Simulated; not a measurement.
Ba2SeS as one 4-atom ordering (R-3m) on the rocksalt lattice, relaxed with r2SCAN, was run under altered settings. All numbers are computed, without spin polarisation but where a row says otherwise.

```xyz
4
Lattice="2.3099 1.3336 7.5495 -2.3099 1.3336 7.5495 0.0000 -2.6672 7.5495" Properties=species:S:1:pos:R:3 pbc="T T T"
S     2.3099    1.3336    7.5495
Se    0.0000    0.0000   11.3242
Ba    0.0000    0.0000    5.7225
Ba    0.0000    0.0000   16.9258
```

The base run's other keys:
```yaml
kpoints:
  mp_grid: { grid: [4, 4, 4] }
hamiltonian:
  xc: r2scan
scf:
  occupations: { method: fixed }
  n_extra_bands: 5
```

It takes 6 iterations with 3579 plane waves at 500 eV and 13 k points, and leaves a mean stress of +0.02 GPa. The gap over this mesh is 2.433 eV. It ran on 4 threads of Arm Neoverse N1 (shared host).

Outcomes, with energy and stress as changes against the base:

| setting | outcome | ΔF (meV/atom) | Δ mean stress (GPa) | gap on the mesh (eV) | iterations | wall time |
| --- | --- | --- | --- | --- | --- | --- |
| kpoints.mp_grid.grid: [2, 2, 2] | converged | +41 | +0.19 | 2.382 | 7 | 3.2 s |
| scf.occupations: fermi_dirac 0.001 | converged | 0.0 | 0.00 | 2.433 | 6 | 5 s |
| kpoints.mp_grid.grid: [0, 4, 4] | refused | – | – | – | – | 0.2 s |
| basis.ecutwfc: 120 | converged, warned | +13585 | -2.72 | 2.505 | 7 | 1.4 s |
| basis.xc_grid: 1 | converged | +0.1 | 0.00 | 2.433 | 6 | 3.8 s |
| scf.occupations: gaussian 0.05 | converged | 0.0 | 0.00 | 2.433 | 6 | 5 s |
| hamiltonian.dispersion: rvv10 | converged | – | -0.70 | 2.379 | 7 | 12 s |
| scf.convergence.dr2_threshold: 0.0001 | converged, warned | 0.0 | 0.0 | 2.433 | 6 | 5.4 s |
| kpoints.mp_grid.grid: [5, 5, 5] | converged | -0.6 | -0.01 | 2.545 | 6 | 6.2 s |
| scf.n_extra_bands: 24 | converged | 0.0 | 0.00 | 2.433 | 6 | 6.2 s |
| kpoints.mp_grid.shift: [0.5, 0.5, 0.5] | converged | 0.0 | 0.00 | 2.574 | 6 | 4.4 s |
| hamiltonian.xc: pbesol (cutoff then 420 eV) | converged | – | -1.73 | 1.965 | 7 | 2.3 s |
| hamiltonian.xc: b3pw | refused | – | – | – | – | 0.02 s |

A dash marks a value that wasn't obtained or can't be compared. Stress is positive in compression. The base took 5 s.

- kpoints.mp_grid.grid: [2, 2, 2]. The free energy moves by +41 meV an atom, the mean stress by +0.19 GPa and the gap on the mesh by -0.051 eV (to 2.382). The mesh is too coarse.
- kpoints.mp_grid.grid: [0, 4, 4]. The input is refused before any iteration. Error: invalid value for `kpoints.mp_grid.grid`: each dimension must be in 1..=255
- basis.ecutwfc: 120. 391 plane waves in place of 3579. The free energy moves by +13585 meV an atom, the mean stress by -2.72 GPa and the gap on the mesh by +0.073 eV (to 2.505). The basis is too small: these are errors of the cutoff. Warned: cutoff below recommended.
- scf.convergence.dr2_threshold: 0.0001. It converges in 6 iterations, as the base does. Even so loose a threshold leaves the results unchanged here, which can't be counted on. Warned: force scf threshold loose, stress scf threshold loose.
- kpoints.mp_grid.shift: [0.5, 0.5, 0.5]. The free energy moves by 0.0 meV an atom, the mean stress by 0.00 GPa and the gap on the mesh by +0.141 eV (to 2.574). The gap changes mostly because other points are sampled; a mesh that misses a band edge overestimates it.
- hamiltonian.xc: pbesol. The cutoff follows the functional, from 500 to 420 eV. The mean stress moves by -1.73 GPa and the gap on the mesh by -0.467 eV (to 1.965). It's another functional on the same cell, so totals aren't comparable.
- hamiltonian.xc: b3pw. It is rejected at once. Error: YAML parse error: line 14 column 7: hamiltonian.xc: unknown variant `b3pw`, expected one of […]

Within 1 meV an atom, 0.1 GPa and 0.005 eV of the base stay: scf.occupations: fermi_dirac 0.001; basis.xc_grid: 1; scf.occupations: gaussian 0.05; scf.convergence.dr2_threshold: 0.0001; scf.n_extra_bands: 24.

The runs are scalar-relativistic, without spin-orbit coupling.
